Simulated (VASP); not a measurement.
# BeSe: single point with PBE

Crystal: BeSe.

```
CELL_PARAMETERS angstrom
3.57864 0.00000 0.00000
-1.78932 3.09919 0.00000
0.00000 0.00000 7.22827
ATOMIC_POSITIONS crystal
Be 0.33333 0.66667 0.25000
Be 0.66667 0.33333 0.75000
Se 0.66667 0.33333 0.25000
Se 0.33333 0.66667 0.75000
```

The cell was built by a generator and needn't be a form met in nature.

The cell isn't the ideal one: hydrostatic strain -2.4%.

```
Program             : VASP 6.6.1
Task                : single point
Functional          : PBE
Potentials or basis : VASP PAW PBE potentials, release 64 (Be, Se)
Cutoff              : 520 eV
k mesh              : 12 × 12 × 4
Occupations         : fermi-dirac, width 0.02 eV
Spin                : no spin polarisation
```

```
Pressure               : 5.9 GPa
Band gap on the k mesh : 3.34 eV, indirect (least direct gap 3.57 eV)
```

Stress tensor (GPa, compression positive):
```
8.29 0.00 0.00
0.00 8.29 0.00
0.00 0.00 1.11
```

Levels at points of the mesh, in eV from the valence-band top:
```
           k point  band 4  band 5  band 6  band 7  band 8  band 9  band 10  band 11  band 12  band 13
(0.00, 0.00, 0.00)   -0.80   -0.80   -0.77   -0.59   -0.59    4.20     5.37     5.84     5.84     6.26
(0.50, 0.00, 0.00)   -4.86   -2.38   -2.09   -1.44   -0.19    3.60     4.32     4.85     5.20     8.80
(0.00, 0.00, 0.50)   -2.53   -0.70   -0.70   -0.70   -0.70    5.44     5.44     6.03     6.03     6.03
(0.50, 0.00, 0.50)   -5.01   -2.24   -2.24   -0.62   -0.62    3.56     3.56     4.67     4.67    10.31
```

Run time: 60 s on 1 thread of Intel(R) Xeon(R) Platinum 8488C (Sapphire Rapids), on a shared host, peak memory 0.23 GiB.

Caveat: this functional lacks dispersion, which binds the layers, so the pressure and a relaxed spacing across them are unreliable. A k mesh can miss the band edges.
